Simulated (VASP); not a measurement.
# MgSe in VASP: one cell, several levels of theory, part 2 of 2

The system is MgSe, a lower-symmetry cell derived from the zincblende prototype, a generated structure that needn't be the ground state.

VASP 6.6.1, plane waves, PAW. The steps go on from the part before.

## 3. r2SCAN

The input, INCAR:

```
ENCUT = 520.000000
SIGMA = 0.010000
EDIFF = 1.00e-07
ALGO = Normal
METAGGA = R2SCAN
PREC = Accurate
IBRION = -1
ISIF = 2
ISMEAR = 0
NBANDS = 11
NELM = 120
NSW = 0
LASPH = .TRUE.
LCHARG = .FALSE.
LWAVE = .FALSE.
LREAL = .FALSE.
```

The input, KPOINTS:

```
KPOINTS created by Atomic Simulation Environment
0
Gamma
8 8 8
0 0 0
```

The input, KPOINTS_OPT:

```
special points
6
Reciprocal
0.0000000000 0.0000000000 0.0000000000 1
-0.5000000000 -0.5000000000 0.0000000000 1
-0.3750000000 -0.3750000000 0.2500000000 1
-0.3750000000 0.0000000000 0.3750000000 1
0.0000000000 0.0000000000 0.5000000000 1
-0.5000000000 -0.2500000000 0.2500000000 1
```

The input, POSCAR:

```
Mg Se
 1.0000000000000000
     0.0000000000000000    2.9336960292000001    3.0265581278000000
     2.9336960292000001    0.0000000000000000    3.0265581278000000
     2.9336960292000001    2.9336960292000001    0.0000000000000000
 Mg  Se
   1   1
Cartesian
  0.0000000000000000  0.0000000000000000  0.0000000000000000
  1.4668480146000000  1.4668480146000000  1.5132790639000000
```

On the command line:

```sh
mpirun -np 1 vasp_std
```

Printed to the terminal (iteration lines stand in OSZICAR):

```text
POSCAR found type information on POSCAR MgSe
 POSCAR found :  2 types and       2 ions
 -----------------------------------------------------------------------------
|                                                                             |
|                                                                             |
|     You enforced a specific xc type in the INCAR file but a different       |
|     I HOPE YOU KNOW WHAT YOU ARE DOING!                                     |
|                                                                             |
 -----------------------------------------------------------------------------

 LDA part: xc-table for (None), standard interpolation
 POSCAR, INCAR and KPOINTS ok, starting setup
 FFT: planning ... GRIDC
 FFT: planning ... GRID_SOFT
 FFT: planning ... GRID
 WAVECAR not read
 entering main loop
 Start KPOINTS_OPT (optional k-point list driver)
k-point batch [1-6\6]
```

OSZICAR:

```text
N       E                     dE             d eps       ncg     rms          rms(c)
DAV:   1     0.113132905357E+02    0.11313E+02   -0.32531E+03  1322   0.572E+02
DAV:   2    -0.209348709782E+02   -0.32248E+02   -0.30702E+02  1545   0.970E+01
DAV:   3    -0.228589495150E+02   -0.19241E+01   -0.19212E+01  1617   0.262E+01
DAV:   4    -0.228708718010E+02   -0.11922E-01   -0.11922E-01  1550   0.244E+00
DAV:   5    -0.228709782569E+02   -0.10646E-03   -0.10646E-03  1575   0.226E-01    0.336E+00
DAV:   6    -0.213817464573E+02    0.14892E+01   -0.99350E-01  1364   0.467E+00    0.233E+00
DAV:   7    -0.213859455659E+02   -0.41991E-02   -0.26848E-01  1442   0.231E+00    0.111E+00
DAV:   8    -0.213956576552E+02   -0.97121E-02   -0.99674E-03  1566   0.691E-01    0.124E-01
DAV:   9    -0.213958334514E+02   -0.17580E-03   -0.10871E-03  1537   0.145E-01    0.769E-02
DAV:  10    -0.213959296675E+02   -0.96216E-04   -0.13135E-04  1496   0.937E-02    0.264E-02
DAV:  11    -0.213959309331E+02   -0.12656E-05   -0.30982E-06  1542   0.113E-02    0.385E-03
DAV:  12    -0.213959309034E+02    0.29758E-07   -0.31409E-07  1552   0.303E-03
   1 F= -.21395931E+02 E0= -.21395931E+02  d E =-.819080E-43
       N       E                     dE             ncg
DAV:   1     0.123586256017E+04   -0.13564E+04      132
DAV:   2     0.104533915088E+04   -0.19052E+03      158
DAV:   3     0.103478598533E+04   -0.10553E+02      156
DAV:   4     0.103471136501E+04   -0.74620E-01      159
DAV:   5     0.103471059124E+04   -0.77377E-03      161
DAV:   6     0.103471058047E+04   -0.10772E-04      156
DAV:   7     0.103471058025E+04   -0.21760E-06      175
DAV:   8     0.103471058025E+04   -0.34704E-08      144
```

OUTCAR, selected sections:

```text
k-points           NKPTS =     59   k-points in BZ     NKDIM =     59   number of bands    NBANDS=     11

   NELECT =       8.0000    total number of electrons

   dimension x,y,z NGX =    32 NGY =   32 NGZ =   32
   dimension x,y,z NGXF=    64 NGYF=   64 NGZF=   64

  energy-cutoff  :      520.00
  volume of cell :       52.10
      direct lattice vectors                 reciprocal lattice vectors
     0.000000000  2.933696029  3.026558128    -0.170433472  0.170433472  0.165204162
     2.933696029  0.000000000  3.026558128     0.170433472 -0.170433472  0.165204162
     2.933696029  2.933696029  0.000000000     0.170433472  0.170433472 -0.165204162

 k-points in reciprocal lattice and weights: KPOINTS created by Atomic Simulation Env
   0.00000000  0.00000000  0.00000000       0.002
   0.12500000 -0.00000000  0.00000000       0.016
   0.25000000 -0.00000000  0.00000000       0.016
   0.37500000 -0.00000000  0.00000000       0.016
   0.50000000 -0.00000000  0.00000000       0.008
   0.12500000  0.12500000  0.00000000       0.004
   0.25000000  0.12500000  0.00000000       0.016
   0.37500000  0.12500000  0.00000000       0.016
[... 51 more k-points ...]

 E-fermi :   0.5398

 k-point     1 :       0.0000    0.0000    0.0000
  band No.  band energies     occupation
      1     -11.6183      2.00000
      2       0.3508      2.00000
      3       0.4457      2.00000
      4       0.4457      2.00000
      5       3.7711      0.00000
      6       8.2005      0.00000
      7       8.2108      0.00000
      8       8.2108      0.00000
      9      11.0839      0.00000
     10      11.6422      0.00000
     11      13.1044      0.00000

 k-point     2 :       0.1250   -0.0000    0.0000
  band No.  band energies     occupation
      1     -11.5412      2.00000
      2      -0.3227      2.00000
      3       0.3140      2.00000
      4       0.3937      2.00000
      5       4.4779      0.00000
      6       8.0386      0.00000
      7       8.3793      0.00000
      8       8.4050      0.00000
      9      10.6058      0.00000
     10      11.0307      0.00000
     11      12.9512      0.00000

 k-point     3 :       0.2500   -0.0000    0.0000
  band No.  band energies     occupation
      1     -11.3431      2.00000
      2      -1.5404      2.00000
      3       0.1556      2.00000
      4       0.2765      2.00000
      5       5.2901      0.00000
      6       8.1915      0.00000
      7       8.4327      0.00000
      8       8.5467      0.00000
      9      10.7835      0.00000
     10      10.8887      0.00000
     11      12.1216      0.00000

 k-point     4 :       0.3750   -0.0000    0.0000
  band No.  band energies     occupation
      1     -11.1248      2.00000
      2      -2.4771      2.00000
      3       0.0126      2.00000
      4       0.1692      2.00000
      5       5.3838      0.00000
      6       7.9835      0.00000
      7       8.2550      0.00000
      8       9.0306      0.00000
      9      12.0438      0.00000
     10      12.1058      0.00000
     11      12.3758      0.00000

 k-point     5 :       0.5000   -0.0000    0.0000
  band No.  band energies     occupation
      1     -11.0272      2.00000
      2      -2.8264      2.00000
      3      -0.0432      2.00000
      4       0.1274      2.00000
      5       5.3336      0.00000
      6       7.8279      0.00000
      7       8.0937      0.00000
      8       9.2574      0.00000
      9      12.9507      0.00000
     10      13.8033      0.00000
     11      14.0820      0.00000

 k-point     6 :       0.1250    0.1250    0.0000
  band No.  band energies     occupation
      1     -11.5200      2.00000
      2      -0.3704      2.00000
      3       0.2578      2.00000
      4       0.2578      2.00000
      5       4.7046      0.00000
      6       7.6516      0.00000
      7       8.6810      0.00000
      8       8.6810      0.00000
      9       9.4967      0.00000
     10      11.8956      0.00000
     11      13.9980      0.00000

 k-point     7 :       0.2500    0.1250    0.0000
  band No.  band energies     occupation
      1     -11.3653      2.00000
      2      -1.2454      2.00000
      3       0.0655      2.00000
      4       0.0898      2.00000
      5       5.5333      0.00000
      6       7.4387      0.00000
      7       8.3258      0.00000
      8       9.0682      0.00000
      9       9.8321      0.00000
     10      11.8812      0.00000
     11      13.4548      0.00000

 k-point     8 :       0.3750    0.1250    0.0000
  band No.  band energies     occupation
      1     -11.1515      2.00000
      2      -2.1646      2.00000
      3      -0.2101      2.00000
      4      -0.0122      2.00000
      5       5.8861      0.00000
      6       7.3653      0.00000
      7       8.5709      0.00000
      8       8.9045      0.00000
      9      11.1845      0.00000
     10      12.7549      0.00000
     11      12.9613      0.00000

 k-point     9 :       0.5000    0.1250    0.0000
  band No.  band energies     occupation
      1     -11.0056      2.00000
      2      -2.6718      2.00000
      3      -0.4454      2.00000
      4       0.0001      2.00000
      5       5.9192      0.00000
      6       7.1634      0.00000
      7       8.5564      0.00000
      8       9.5623      0.00000
      9      12.2113      0.00000
     10      13.7097      0.00000
     11      13.7993      0.00000

 k-point    10 :      -0.3750    0.1250    0.0000
  band No.  band energies     occupation
      1     -11.0326      2.00000
      2      -2.5718      2.00000
      3      -0.5263      2.00000
      4       0.1188      2.00000
      5       5.9810      0.00000
      6       7.3698      0.00000
      7       8.4579      0.00000
      8       9.2931      0.00000
      9      11.7592      0.00000
     10      12.6653      0.00000
     11      14.2190      0.00000

 k-point    11 :      -0.2500    0.1250    0.0000
  band No.  band energies     occupation
      1     -11.2117      2.00000
      2      -1.9084      2.00000
      3      -0.4044      2.00000
      4       0.2851      2.00000
      5       5.9620      0.00000
      6       7.8230      0.00000
      7       8.3088      0.00000
      8       8.6516      0.00000
      9      10.2519      0.00000
     10      12.4520      0.00000
     11      13.1065      0.00000

[... the tables of k-points 12 to 59 left out ...]

  Total        0.1535016      0.1535016     -0.0679629      0.0000000      0.0000000      0.0000000
  in kB        4.7207861      4.7207861     -2.0901299      0.0000000      0.0000000      0.0000000
  external PRESSURE =       2.4504808 kB  Pullay stress =       0.0000000 kB

 POSITION                                       TOTAL-FORCE (eV/Angst)
 -----------------------------------------------------------------------------------
      0.00000      0.00000      0.00000         0.000000      0.000000     -0.000000
      1.46685      1.46685      1.51328        -0.000000     -0.000000      0.000000
 -----------------------------------------------------------------------------------
    total drift:                                0.000004      0.000004      0.000004

  FREE ENERGIE OF THE ION-ELECTRON SYSTEM (eV)
  ---------------------------------------------------
  free  energy   TOTEN  =       -21.3959309034 eV

  energy  without entropy=      -21.3959309034  energy(sigma->0) =      -21.39593090
```

Hardware: 1 MPI rank of Intel Xeon 6975P-C, shared host.

The levels at the points of KPOINTS_OPT are read from vasprun.xml.

Levels at the named points, in eV from the top of band v (v: the last filled band by count, c: the next):

```csv
point,v−1,v,c,c+1
Γ,0.00,0.00,3.33,7.75
X,-1.06,-1.06,3.90,5.65
U,-1.98,-0.83,4.87,7.18
K,-2.01,-0.98,4.73,6.91
L,-0.49,-0.32,4.89,7.38
W,-1.94,-1.44,5.70,7.91
```

r2SCAN gives a direct gap of 3.33 eV at Γ. The pressure is 0.25 GPa; the forces vanish within 0.01 eV/Å.

## 4. What came out

This closing draws on all 2 parts.

```
 level  gap (eV)  pressure (GPa)  unnamed: gap (eV)  unnamed: pressure (GPa)
   PBE      2.64            1.55              2.65                    1.59
r2SCAN      3.33            0.25              3.34                    0.45
```

What this shows: The gap spans 2.64 eV (PBE) to 3.33 eV (r2SCAN). The pressure is highest with PBE (1.5 GPa) and lowest with r2SCAN (0.2 GPa), which orders the cells that they would relax to. The two programs agree on the gap within 0.03 eV, far less than the spread between functionals. Datasets and cutoffs are each program's own. VASP's cell holds 8 valence electrons and the unnamed code's 26.

Wall-clock times with 2 atoms in the input: PBE single point, 12 s; r2SCAN single point, 35 s. They ran on one MPI rank of Intel Xeon 6975P-C. This isn't a like-for-like benchmark. The machines were shared with other jobs.
